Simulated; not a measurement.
**Equilibrium volume of BeS by functional**

```
CELL_PARAMETERS angstrom
0.00000 2.31446 2.31446
2.31446 0.00000 2.31446
2.31446 2.31446 0.00000
ATOMIC_POSITIONS crystal
Be 0.00000 0.00000 0.00000
S 0.50000 0.50000 0.50000
```

The cell was built from the rocksalt type and relaxed in the same program, and has space group Fm-3m; it needn't be a known or the stable phase.

All-electron LAPW, scalar-relativistic.

Sampling and basis: a Γ-centred 13×13×13 k mesh, Fermi–Dirac smearing of 0.08 eV, basis error target 1 meV/atom, no spin polarisation.

With PBE, a Birch–Murnaghan fit over five volumes gives V0 = 12.40 Å³/atom, B0 = 107.4 GPa and B0′ = 3.83. At the listed cell (12.40 Å³/atom) the functionals give these pressures:

| functional | P (GPa) |
| --- | --- |
| PBE | 0.04 |
| LDA | -5.19 |
| PBEsol | -2.76 |
| r²SCAN | 0.45 |

Problem. Taking the stiffness at this cell, B = B0 + B0′P = 107.6 GPa, to hold for all functionals, estimate each one's zero-pressure volume for this shape.

Solution. Murnaghan's form from the cell, V0 = V (1 − B0′P/B)^(−1/B0′), gives LDA 11.86, PBEsol 12.10, r²SCAN 12.45 Å³/atom, against 12.40 for PBE; in length, LDA -1.5 %, PBEsol -0.8 %, r²SCAN +0.1 % from PBE. Each functional's own stiffness differs, by 20 to 30 % at times, and the shifts of volume are uncertain by as much.

Problem. A second PBEsol run at V/V(cell) = 1.04 gives -6.50 GPa. Use both PBEsol points to improve its estimate.

Solution. The mean modulus over that step is −ΔP/Δln V = 95 GPa. A Murnaghan curve with the same B0′ through both points has B0 = 113 GPa and V0 = 12.09 Å³/atom, which confirms the first estimate of 12.10.

Timing: 9 timed runs behind this (inputs of 2 atoms) took 3.9 to 7.3 s of wall time each (median 4.6 s), on one thread of Arm Neoverse V1. Launch command: `dft run input.yaml --threads 1 --pin off --max-ram 2048MiB --backend cpu --events-out ev --progress --plain --runs-dir out`. The hosts were shared with other jobs. The program was a development build.
